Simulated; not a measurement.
**The perfect (5,5) C nanotube**

Wanted: the relaxed geometry and the bands of the (5,5) C nanotube.

Calculated with an electronic-structure code; DFT PBE, plane waves, PAW; relaxation of a wire's period, in the first sound run; inputs show where later runs differ.

## (1) The starting structure

The cell holds 20 atoms: 20 C. Cell: a = 13.580 Å, b = 13.543 Å, c = 2.460 Å, α = 90.0°, β = 90.0°, γ = 90.0°. Vacuum lies along a and b. The structure's axis is c.

## (2) The relaxed wire

Band widths follow the bond lengths, so the wire is relaxed first. The atoms and the third cell vector are free; the box across stays fixed as vacuum. A Fermi-Dirac smearing is set since the result may be a metal. The pressure printed is a third of the stress's trace over the whole box, vacuum included; only the stress along the axis is relaxed.

The input, input.yaml:

```yaml
crystal:
  lattice:
    - [13.58, 0.0, 0.0]
    - [0.0, 13.543, 0.0]
    - [0.0, 0.0, 2.4595121467]
  atoms:
    - { symbol: C, position: [0.728050048, 0.601806605, 0.0] }
    - { symbol: C, position: [0.749631854, 0.499994795, 0.0] }
    - { symbol: C, position: [0.250368189, 0.499994795, 0.5] }
    - { symbol: C, position: [0.271949994, 0.398182986, 0.5] }
    - { symbol: C, position: [0.332963722, 0.686014228, 0.5] }
    - { symbol: C, position: [0.422859543, 0.738057401, 0.5] }
    - { symbol: C, position: [0.422859543, 0.26193219, 0.5] }
    - { symbol: C, position: [0.526093653, 0.251052204, 0.5] }
    - { symbol: C, position: [0.624815938, 0.716772937, 0.5] }
    - { symbol: C, position: [0.701956416, 0.647125577, 0.5] }
    - { symbol: C, position: [0.701956416, 0.352864014, 0.5] }
    - { symbol: C, position: [0.744176799, 0.447951622, 0.5] }
    - { symbol: C, position: [0.255823243, 0.552037968, 0.0] }
    - { symbol: C, position: [0.298043626, 0.647125577, 0.0] }
    - { symbol: C, position: [0.298043626, 0.352864014, 0.0] }
    - { symbol: C, position: [0.375184105, 0.283216654, 0.0] }
    - { symbol: C, position: [0.473906389, 0.748937386, 0.0] }
    - { symbol: C, position: [0.5771405, 0.738057401, 0.0] }
    - { symbol: C, position: [0.5771405, 0.26193219, 0.0] }
    - { symbol: C, position: [0.667036321, 0.313975363, 0.0] }
kpoints:
  mp_grid: { grid: [1, 1, 33] }
scf:
  occupations: { method: fermi_dirac, width: 0.05 }
hamiltonian:
  xc: pbe
relax:
  cell: { fix: [a, b, alpha, beta, gamma] }
  max_steps: 60
```

Command:

```bash
$ dft run input.yaml --threads 4 --pin off --max-ram 16384MiB --backend cpu --events-out ev --progress --plain --runs-dir out
```

Numbers of over 12 decimals in the logs are rounded to 6 here.

The program printed:

```text
Engine: dft, aarch64-unknown-linux-gnu
Pseudopotentials: kind: paw
Pseudopotential: C, paw, valence charge 4, recommended cutoff 420 eV (normal), C.paw
Functional definition: PBE
  parameter kappa = 0.804
  parameter beta = 0.066725
  exchange = pbe_x(kappa = kappa, mu = beta*pi^2/3)
  correlation = pbe_c(beta = beta)
Crystal: 20 atoms, lattice volume = 452.339 Å³
Basis set: ecut = 420 eV, 8765 PW (Γ), exchange–correlation on 192×192×36 points (8 copies of the dense FFT grid, shifted against one another)
Bands: 60, of which v1, the nominal top of the filled ones, is band 40 counted from 1 (39 counted from 0)
Symmetry: 4 space group operations
Space group: P21/m (ITA 11), of the structure as read, at distance tolerance 7.7e-5 Å
k-points: 17 of 33
Non-local potential: C, projectors of the file, l = 0: 2, l = 1: 2, l = 2: 1
PAW form: soft (Blöchl's): semilocal exchange-correlation on the pseudo side does not see the compensation charge
PAW one-centre angular grid: C, 110 points (default); XC on 64 Gauss nodes
Initial density: superposition of atomic densities (neutral atoms: chi_scale 0, normalization atom), corrected by the library's trained network
Initial wavefunctions: pseudopotential atomic-orbital guess
Functional: x = pbe(κ = 0.804, μ = 0.219515), c = pbe(β = 0.066725)
SCF iter   1: F=—  HF=-5015.298615 eV  |F-HF|=—  |Δ(HF+E_count)|=         —  Δρ=3.07e-3  dr2=4.28e-2  ethr=1.77e-3  ⟨swp⟩=14.1  Hψ=7363  notcnv=0  defer=86
preconditioner: auto → Resta (q_TF=auto, 2.044 Å⁻¹)  ε∞=2.2  [insulator: Δε(μ)=0.226 eV  Ē_g=14.345 eV  σ=0.050 eV  W_gap=0.81  n_scr=60 (ndim 8)  ℏωp=15.6 eV  f_vac=0.581  D(μ)=0.43/eV (n_scr^D=0)  ε∞_Penn≈2.2  vacuum switching on, ρ_ref=1.5e-2 e/Å³]
SCF iter   2: F=—  HF=-5015.306210 eV  |F-HF|=—  |Δ(HF+E_count)|=   7.59e-3  Δρ=1.54e-3  dr2=8.01e-3  ethr=5.35e-5  ⟨swp⟩=2.2  Hψ=1560  notcnv=0  defer=196
SCF iter   3: F=—  HF=-5015.310262 eV  |F-HF|=—  |Δ(HF+E_count)|=   4.05e-3  Δρ=3.78e-4  dr2=6.84e-4  ethr=1.00e-5  ⟨swp⟩=2.8  Hψ=1310  notcnv=0  defer=196
SCF iter   4: F=—  HF=-5015.311123 eV  |F-HF|=—  |Δ(HF+E_count)|=   8.61e-4  Δρ=7.21e-5  dr2=2.73e-5  ethr=8.55e-7  ⟨swp⟩=2.9  Hψ=1545  notcnv=0  defer=196
SCF iter   5: F=—  HF=-5015.311266 eV  |F-HF|=—  |Δ(HF+E_count)|=   1.43e-4  Δρ=5.53e-5  dr2=6.94e-5  ethr=3.41e-8  ⟨swp⟩=2.4  Hψ=1697  notcnv=0  defer=207
SCF iter   6: F=—  HF=-5015.311254 eV  |F-HF|=—  |Δ(HF+E_count)|=   1.16e-5  Δρ=6.38e-6  dr2=3.50e-7  ethr=3.41e-8  ⟨swp⟩=2.0  Hψ=1211  notcnv=0  defer=207
SCF iter   7: F=—  HF=-5015.311254 eV  |F-HF|=—  |Δ(HF+E_count)|=   7.23e-8  Δρ=4.01e-6  dr2=2.33e-7  ethr=1.25e-10  ⟨swp⟩=5.0  Hψ=3628  notcnv=0
SCF iter   8: F=-5015.311254 eV  HF=-5015.311254 eV  |F-HF|=1.82e-9  |Δ(HF+E_count)|=   3.51e-8  Δρ=9.79e-7  dr2=6.04e-9  ethr=1.25e-10  ⟨swp⟩=3.0  Hψ=3384  notcnv=0
SCF 1 converged in 8 iterations: F = -5015.311254 eV  dr2 = 6.04e-9
  greatest PAW one-centre occupation: 0.675 electrons in one spin orbital (limit 2), on the C atom at site 14 (counted from 0), in its partial waves of l = 0
relax step   1: F+E_penalty+E_count = -5015.31125394 eV  Δ(F+E_penalty+E_count) = +0.000e0 eV  max|allowed force component| = 2.707e-1 eV/Å  Δτ_max = 0.0000 Å  P = +2.679 GPa  Ω = 452.339 Å³  fix = [a, b, alpha, beta, gamma]  reactions: a +3.039, b +3.037 GPa; gamma -0.002 GPa/rad  (8 SCF iters, dr2 threshold 1.00e-7 eV, accepted)
Crystal: 20 atoms, lattice volume = 452.683 Å³
Basis set: ecut = 420 eV, 8773 PW (Γ), exchange–correlation on 192×192×36 points (8 copies of the dense FFT grid, shifted against one another)
Initial density: handed on by an earlier stage of this run
Initial wavefunctions: those handed on with the density
iter 1 solved again at ethr=3.55e-4 eV; its pass at ethr=3.10e-3 eV (dr2=2.84e-1 eV) is discarded
SCF iter   1: F=—  HF=-5015.505952 eV  |F-HF|=—  |Δ(HF+E_count)|=         —  Δρ=8.42e-3  dr2=2.77e-1  ethr=3.55e-4  ⟨swp⟩=6.3  Hψ=4232  notcnv=0  defer=7
preconditioner: auto → Resta (q_TF=auto, 2.044 Å⁻¹)  ε∞=2.2  [insulator: Δε(μ)=0.318 eV  Ē_g=14.146 eV  σ=0.050 eV  W_gap=0.92  n_scr=60 (ndim 8)  ℏωp=15.6 eV  f_vac=0.577  D(μ)=0.23/eV (n_scr^D=0)  ε∞_Penn≈2.2  vacuum switching on, ρ_ref=1.5e-2 e/Å³]
SCF iter   2: F=—  HF=-5015.429051 eV  |F-HF|=—  |Δ(HF+E_count)|=   7.69e-2  Δρ=3.17e-3  dr2=1.99e-2  ethr=3.46e-4  ⟨swp⟩=3.4  Hψ=1953  notcnv=0  defer=62
SCF iter   3: F=—  HF=-5015.425071 eV  |F-HF|=—  |Δ(HF+E_count)|=   3.98e-3  Δρ=1.06e-3  dr2=2.83e-3  ethr=2.49e-5  ⟨swp⟩=2.4  Hψ=1449  notcnv=0  defer=74
SCF iter   4: F=—  HF=-5015.424550 eV  |F-HF|=—  |Δ(HF+E_count)|=   5.22e-4  Δρ=7.76e-5  dr2=4.33e-5  ethr=3.53e-6  ⟨swp⟩=2.5  Hψ=1385  notcnv=0  defer=74
SCF iter   5: F=—  HF=-5015.424680 eV  |F-HF|=—  |Δ(HF+E_count)|=   1.30e-4  Δρ=6.95e-5  dr2=1.08e-4  ethr=5.41e-8  ⟨swp⟩=2.2  Hψ=1661  notcnv=0  defer=85
SCF iter   6: F=-5015.424661 eV  HF=-5015.424662 eV  |F-HF|=3.89e-7  |Δ(HF+E_count)|=   1.81e-5  Δρ=6.76e-6  dr2=4.85e-7  ethr=2.50e-9  ⟨swp⟩=3.9  Hψ=3850  notcnv=0
SCF 2 converged in 6 iterations: F = -5015.424661 eV  dr2 = 4.85e-7
  greatest PAW one-centre occupation: 0.672 electrons in one spin orbital (limit 2), on the C atom at site 14 (counted from 0), in its partial waves of l = 0
relax step   2: F+E_penalty+E_count = -5015.42466146 eV  Δ(F+E_penalty+E_count) = -1.134e-1 eV  max|allowed force component| = 1.230e-1 eV/Å  Δτ_max = 0.0357 Å  P = +0.840 GPa  Ω = 452.683 Å³  energy of the carried Pulay correction = -4.558e-4 eV  fix = [a, b, alpha, beta, gamma]  reactions: a +0.821, b +0.818 GPa; gamma -0.002 GPa/rad  (6 SCF iters, dr2 threshold 2.00e-6 eV, accepted)
Crystal: 20 atoms, lattice volume = 453.447 Å³
Basis set: ecut = 420 eV, 8797 PW (Γ), exchange–correlation on 192×192×36 points (8 copies of the dense FFT grid, shifted against one another)
iter 1 solved again at ethr=3.79e-5 eV; its pass at ethr=3.10e-3 eV (dr2=3.03e-2 eV) is discarded
SCF iter   1: F=—  HF=-5015.444283 eV  |F-HF|=—  |Δ(HF+E_count)|=         —  Δρ=2.80e-3  dr2=3.21e-2  ethr=3.79e-5  ⟨swp⟩=2.9  Hψ=3737  notcnv=0  defer=1
preconditioner: auto → Resta (q_TF=auto, 2.043 Å⁻¹)  ε∞=2.2  [insulator: Δε(μ)=0.348 eV  Ē_g=14.136 eV  σ=0.050 eV  W_gap=0.94  n_scr=60 (ndim 8)  ℏωp=15.6 eV  f_vac=0.576  D(μ)=0.21/eV (n_scr^D=0)  ε∞_Penn≈2.2  vacuum switching on, ρ_ref=1.4e-2 e/Å³]
SCF iter   2: F=—  HF=-5015.435168 eV  |F-HF|=—  |Δ(HF+E_count)|=   9.11e-3  Δρ=1.06e-3  dr2=2.39e-3  ethr=3.79e-5  ⟨swp⟩=2.1  Hψ=1548  notcnv=0
SCF iter   3: F=—  HF=-5015.434622 eV  |F-HF|=—  |Δ(HF+E_count)|=   5.46e-4  Δρ=3.42e-4  dr2=3.09e-4  ethr=2.98e-6  ⟨swp⟩=2.3  Hψ=1630  notcnv=0
SCF iter   4: F=—  HF=-5015.434650 eV  |F-HF|=—  |Δ(HF+E_count)|=   2.84e-5  Δρ=3.27e-5  dr2=1.27e-5  ethr=3.86e-7  ⟨swp⟩=2.3  Hψ=1506  notcnv=0
SCF iter   5: F=—  HF=-5015.434650 eV  |F-HF|=—  |Δ(HF+E_count)|=   1.85e-7  Δρ=2.18e-5  dr2=6.59e-6  ethr=2.42e-9  ⟨swp⟩=5.0  Hψ=3555  notcnv=0
SCF iter   6: F=-5015.434649 eV  HF=-5015.434649 eV  |F-HF|=7.23e-7  |Δ(HF+E_count)|=   6.51e-7  Δρ=9.29e-6  dr2=9.80e-7  ethr=2.42e-9  ⟨swp⟩=3.0  Hψ=3253  notcnv=0
SCF 3 converged in 6 iterations: F = -5015.434649 eV  dr2 = 9.80e-7
  greatest PAW one-centre occupation: 0.670 electrons in one spin orbital (limit 2), on the C atom at site 14 (counted from 0), in its partial waves of l = 0
relax step   3: F+E_penalty+E_count = -5015.43464871 eV  Δ(F+E_penalty+E_count) = -9.987e-3 eV  max|allowed force component| = 4.733e-2 eV/Å  Δτ_max = 0.0120 Å  P = +0.025 GPa  Ω = 453.447 Å³  energy of the carried Pulay correction = -1.467e-3 eV  fix = [a, b, alpha, beta, gamma]  reactions: a +0.037, b +0.035 GPa; gamma -0.002 GPa/rad  (6 SCF iters, dr2 threshold 1.94e-6 eV, accepted)
[...]
relax step   4: F+E_penalty+E_count = -5015.43483104 eV  Δ(F+E_penalty+E_count) = -1.823e-4 eV  max|allowed force component| = 1.441e-3 eV/Å  Δτ_max = 0.0012 Å  P = -0.008 GPa  Ω = 453.483 Å³  energy of the carried Pulay correction = -1.515e-3 eV  fix = [a, b, alpha, beta, gamma]  reactions: a -0.010, b -0.014 GPa; gamma -0.001 GPa/rad  (5 SCF iters, dr2 threshold 1.40e-7 eV, accepted)
Initial wavefunctions: pseudopotential atomic-orbital guess (no wavefunctions were taken with the density)
iter 1 solved again at ethr=6.20e-7 eV; its pass at ethr=3.10e-3 eV (dr2=4.96e-4 eV) is discarded
SCF iter   1: F=—  HF=-5015.436185 eV  |F-HF|=—  |Δ(HF+E_count)|=         —  Δρ=1.22e-5  dr2=1.49e-7  ethr=6.20e-7  ⟨swp⟩=7.6  Hψ=10509  notcnv=0  defer=9
eigensolver tolerance schedule: the retry pair's looser diagonalisation over-reported the residual by 3325.84 of it (diagonalisation noise at 1.99 of the residual, at the tolerance the schedule requests for it); recorded, not acted on — ethr = c·dr2/N_el stays at c = 1.0e-1
preconditioner: auto → Resta (q_TF=auto, 2.043 Å⁻¹)  ε∞=2.2  [insulator: Δε(μ)=0.360 eV  Ē_g=14.166 eV  σ=0.050 eV  W_gap=0.95  n_scr=60 (ndim 8)  ℏωp=15.6 eV  f_vac=0.575  D(μ)=0.20/eV (n_scr^D=0)  ε∞_Penn≈2.2  vacuum switching on, ρ_ref=1.5e-2 e/Å³]
SCF iter   2: F=—  HF=-5015.436280 eV  |F-HF|=—  |Δ(HF+E_count)|=   9.47e-5  Δρ=6.15e-6  dr2=4.07e-8  ethr=1.86e-10  ⟨swp⟩=3.8  Hψ=2636  notcnv=0  defer=7
SCF iter   3: F=—  HF=-5015.436285 eV  |F-HF|=—  |Δ(HF+E_count)|=   5.55e-6  Δρ=2.79e-6  dr2=1.50e-8  ethr=5.08e-11  ⟨swp⟩=2.6  Hψ=1550  notcnv=0  defer=7
SCF iter   4: F=—  HF=-5015.436287 eV  |F-HF|=—  |Δ(HF+E_count)|=   1.51e-6  Δρ=4.00e-7  dr2=1.73e-9  ethr=1.87e-11  ⟨swp⟩=2.9  Hψ=1799  notcnv=0  defer=7
SCF iter   5: F=-5015.436287 eV  HF=-5015.436287 eV  |F-HF|=3.36e-9  |Δ(HF+E_count)|=   1.83e-9  Δρ=1.32e-7  dr2=1.16e-10  ethr=1.00e-12  ⟨swp⟩=3.9  Hψ=3674  notcnv=0
SCF 5 converged in 5 iterations: F = -5015.436287 eV  dr2 = 1.16e-10
relax step   5: F+E_penalty+E_count = -5015.43628693 eV  Δ(F+E_penalty+E_count) = -1.456e-3 eV  max|allowed force component| = 1.548e-3 eV/Å  Δτ_max = 0.0000 Å  P = -0.002 GPa  Ω = 453.483 Å³  fix = [a, b, alpha, beta, gamma]  reactions: a +0.001, b -0.003 GPa; gamma -0.001 GPa/rad  stress off target by 4.41e-3 GPa on what of the cell is left free  SCF on the basis re-selected at this cell (its energy is not comparable with the rows above)  (5 SCF iters)
basis re-selected at this cell: Δ(F+E_penalty+E_count) = -1.456e-3 eV, ΔP = +0.006 GPa vs the last step (what re-selecting the basis moved, of the pressure what is left beyond the Pulay correction that the steps carried, after the strain that the cell walked since its last selection, with what the two solves' SCF thresholds leave and, on support functions, any second-order correction that the steps lacked; it is no m [...]
SCF converged after 5 iterations
Free energy (F): -5015.436287 eV
Harris-Foulkes:  -5015.436287 eV  (|F-HF|=3.36e-9)
Internal energy: -5015.433854 eV  (E = F + TS)
E sigma→0 (E₀):  -5015.435071 eV
Entropy (-TS):   -0.002433 eV (-0.122 meV/atom)
Fermi energy:    0.196717 eV
--- Per-component energies (eV) ---
  E_band       = -724.904656
  E_kinetic    = 1813.906067
  E_local      = -16122.247531  (includes V_loc(G=0)·N_el)
  E_nonlocal   = 545.069197
  E_hartree    = 7179.752048
  E_xc         = -957.887449
  E_vxc        = -1185.742978  (∫ρ·V_xc dr)
  E_paw        = -1986.334043  (= ΣΔE_a)
  E_vpaw       = -135.393628  (= ΣTr[D̂ρ^β])
  E_aug_tail   = 0.000151  (compensation charges beyond the density's cutoff)
  E_ewald      = 4512.307704
  E_smearing   = -0.002433  (= −TS)
  E_closure    = 0.000000  (closes the sum)
  Σ components = -5015.436287   (vs F -5015.436287, Δ=0.00e0)
--- Forces (eV/Å), atoms counted from 1 ---
  atom   1  C      0.00057581    -0.00135925     0.00000000
  atom   2  C      0.00034334     0.00132248    -0.00000000
  atom   3  C     -0.00034334    -0.00132248     0.00000000
  atom   4  C     -0.00057581     0.00135925    -0.00000000
  atom   5  C      0.00080752     0.00106763    -0.00000000
  atom   6  C     -0.00119631    -0.00045181     0.00000000
  atom   7  C      0.00154762    -0.00035938     0.00000000
  atom   8  C     -0.00126150    -0.00042453     0.00000000
  atom   9  C      0.00109752    -0.00048922     0.00000000
  atom  10  C     -0.00064098     0.00127350    -0.00000000
  atom  11  C      0.00086820     0.00088340    -0.00000000
  atom  12  C     -0.00029781    -0.00142026     0.00000000
  atom  13  C      0.00029781     0.00142026    -0.00000000
  atom  14  C     -0.00086820    -0.00088340     0.00000000
  atom  15  C      0.00064098    -0.00127350     0.00000000
  atom  16  C     -0.00109752     0.00048922    -0.00000000
  atom  17  C      0.00126150     0.00042453    -0.00000000
  atom  18  C     -0.00154762     0.00035938    -0.00000000
  atom  19  C      0.00119631     0.00045181    -0.00000000
  atom  20  C     -0.00080752    -0.00106763     0.00000000
  max |Σ_I F_I| component: 4.34e-19 eV/Å
--- Stress (GPa, compression-positive) ---
        0.001195       0.000983       0.000000
        0.000983      -0.002935       0.000000
        0.000000       0.000000      -0.004405
  P = ⅓ Tr σ = -0.0020 GPa (-0.020 kbar)
--- Relaxed structure (4 steps of the walk, 4 accepted, 1 SCFs on fresh bases) ---
  F+E_penalty+E_count = -5015.43628693 eV   max|allowed force component| = 1.548e-3 eV/Å   (the final SCF, on the basis selected at the relaxed cell)
  cell:  # Å, volume = 453.4828 Å³
    - [13.58, 0, 0]
    - [0, 13.543, 0]
    - [0, 0, 2.465734]
  atoms:
    - { symbol: C, position: [0.731234, 0.603272, 0] }
    - { symbol: C, position: [0.753048, 0.500076, 0] }
    - { symbol: C, position: [0.246952, 0.499924, 0.500000] }
    - { symbol: C, position: [0.268766, 0.396728, 0.500000] }
    - { symbol: C, position: [0.330723, 0.688588, 0.500000] }
    - { symbol: C, position: [0.421794, 0.741394, 0.500000] }
    - { symbol: C, position: [0.421773, 0.258507, 0.500000] }
    - { symbol: C, position: [0.526406, 0.247529, 0.500000] }
    - { symbol: C, position: [0.626614, 0.719891, 0.500000] }
    - { symbol: C, position: [0.704773, 0.649280, 0.500000] }
    - { symbol: C, position: [0.704702, 0.350893, 0.500000] }
    - { symbol: C, position: [0.747495, 0.447259, 0.500000] }
    - { symbol: C, position: [0.252505, 0.552741, 0] }
    - { symbol: C, position: [0.295298, 0.649107, 0] }
    - { symbol: C, position: [0.295227, 0.350720, 0] }
    - { symbol: C, position: [0.373386, 0.280109, 0.0] }
    - { symbol: C, position: [0.473594, 0.752471, 0.0] }
    - { symbol: C, position: [0.578227, 0.741493, 0] }
    - { symbol: C, position: [0.578206, 0.258606, 0] }
    - { symbol: C, position: [0.669277, 0.311412, 0.0] }
```

It took 46 s on 4 threads of Arm Neoverse V1, shared host; peak memory 1.2 GiB; 3 min of CPU time.

Step by step:

```tsv
step	energy less that of the first step (eV)	largest force component (eV/Å)	pressure (GPa)	volume (Å³)
1	0.0000	0.2707	2.68	452.34
2	-0.1134	0.1230	0.84	452.68
3	-0.1234	0.0473	0.02	453.45
4	-0.1236	0.0014	-0.01	453.48
5*	-0.1250	0.0015	0.00	453.48
```

Relaxation steps marked * repeat the geometry before them on a plane-wave basis chosen anew for their cell, so energy and pressure can jump there.

Forces are held to the 4 operations that the run works with; a distortion that breaks them can't arise in this run.

```tsv
cell as run	before	after	change
c (Å)	2.460	2.466	+0.3 %
```

The atoms that moved most (Å, along periodic axes as changes of fractional coordinates times the final cell, across vacuum about the mean position):

```tsv
atom	dx	dy	dz	length
C7	-0.015	-0.046	0.000	0.049
C18	0.015	0.046	0.000	0.049
C16	-0.024	-0.042	0.000	0.049
C9	0.024	0.042	0.000	0.049
C10	0.038	0.029	0.000	0.048
C15	-0.038	-0.029	0.000	0.048
C17	-0.004	0.048	0.000	0.048
C8	0.004	-0.048	0.000	0.048
```

Final coordinates:

```cif
data_structure
_symmetry_space_group_name_H-M 'P 1'
_symmetry_Int_Tables_number 1
_cell_length_a 13.5800
_cell_length_b 13.5430
_cell_length_c 2.4657
_cell_angle_alpha 90.000
_cell_angle_beta 90.000
_cell_angle_gamma 90.000
_cell_volume 453.48
loop_
_atom_site_label
_atom_site_type_symbol
_atom_site_fract_x
_atom_site_fract_y
_atom_site_fract_z
_atom_site_occupancy
C1 C 0.73123 0.60327 0.00000 1
C2 C 0.75305 0.50008 0.00000 1
C3 C 0.24695 0.49992 0.50000 1
C4 C 0.26877 0.39673 0.50000 1
C5 C 0.33072 0.68859 0.50000 1
C6 C 0.42179 0.74139 0.50000 1
C7 C 0.42177 0.25851 0.50000 1
C8 C 0.52641 0.24753 0.50000 1
C9 C 0.62661 0.71989 0.50000 1
C10 C 0.70477 0.64928 0.50000 1
C11 C 0.70470 0.35089 0.50000 1
C12 C 0.74749 0.44726 0.50000 1
C13 C 0.25251 0.55274 0.00000 1
C14 C 0.29530 0.64911 0.00000 1
C15 C 0.29523 0.35072 0.00000 1
C16 C 0.37339 0.28011 0.00000 1
C17 C 0.47359 0.75247 0.00000 1
C18 C 0.57823 0.74149 0.00000 1
C19 C 0.57821 0.25861 0.00000 1
C20 C 0.66928 0.31141 0.00000 1
```

This step gave:

```
energy at zero smearing    : -5015.4351 eV
cell length along the wire : 2.466 Å
```

The cell's length comes to 2.466 Å with spin left out.

[end of part 1 of 3]

[Logs are printed without paths, hosts, clocks, repeated set-up lines and the standing remarks that a program may print on its own settings, such as how far it seeks lower states.]

[Hosts, paths, dates, database ids (printed as entryN), source tags and the programs' standing remarks are cut or masked in the printed files.]
